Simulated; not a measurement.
Level of theory: DFT PBE, scalar-relativistic, plane waves, PAW. All cells share a 420 eV cutoff and Γ-centred k meshes spaced about 0.3 Å⁻¹ or finer (0.25 for metals, 2π included). No spin polarisation.

Relaxed forms of BaTlN:

Cell 1.

Space group P6_3mc (No. 186). a = 3.878 Å, b = 3.878 Å, c = 11.815 Å, α = 90.00°, β = 90.00°, γ = 120.00°
```csv
atom,site,symmetry,x,y,z
Ba,2a,3m.,0.0000,0.0000,0.2069
Tl,2b,3m.,0.6667,0.3333,0.9723
N,2b,3m.,0.3333,0.6667,0.0948
```

Cell 2.

Space group P4/nmm:1 (No. 129). a = 4.202 Å, b = 4.202 Å, c = 8.697 Å, α = 90.00°, β = 90.00°, γ = 90.00°
| atom | site | symmetry | x | y | z |
| --- | --- | --- | --- | --- | --- |
| Ba | 2c | 4mm | 0.0000 | 0.5000 | 0.6460 |
| Tl | 2c | 4mm | 0.0000 | 0.5000 | 0.0869 |
| N | 2c | 4mm | 0.0000 | 0.5000 | 0.3381 |

Q: How do gap and energy differ between these forms?

A: Gaps on the mesh: 0.84 eV for cell 1, none for cell 2. Lowest in energy is cell 2; cell 1 lies 50 meV/atom higher. The widest gap doesn't belong to the lowest form. Counting N atoms around Ba and Tl (those within 1.25 times the shortest such distance or 1.15 times the sum of covalent radii, 1.27 where that leaves under three; a plus sign parts nearer from farther groups; the shortest distance is added where it exceeds 1.18 times the sum of covalent radii): cell 1 (P6_3mc, 25.7 Å³/atom) has Ba 3, Tl 3 from 2.7 Å; cell 2 (P4/nmm, 25.6 Å³/atom) has Ba 1+4, Tl 1.

Gaps are read on each cell's k mesh and can be smaller between its points; Kohn–Sham gaps at this level usually fall short of measured ones, and a small gap can close altogether. These runs have no spin–orbit coupling, which can matter for Tl. With atoms moved at random, cell 1 and cell 2 came back. Some candidate types were left out of the draw beforehand, so a known form may be missing.

Wall times, where recorded: PBE cell relaxation (2 runs, 6 atoms), 67 s to 2.4 min each on one thread; PBE phonon run, 2.6 min on 3 threads. They ran on Intel Xeon 6975P-C (Granite Rapids). Launch command of the longest: `dft run input.yaml --threads 3 --pin off --max-ram 7680MiB --backend cpu --events-out ev --progress --plain --runs-dir out`. Each time covers all that its run computed. The hosts were shared, so the times are rough. The program was a development build.
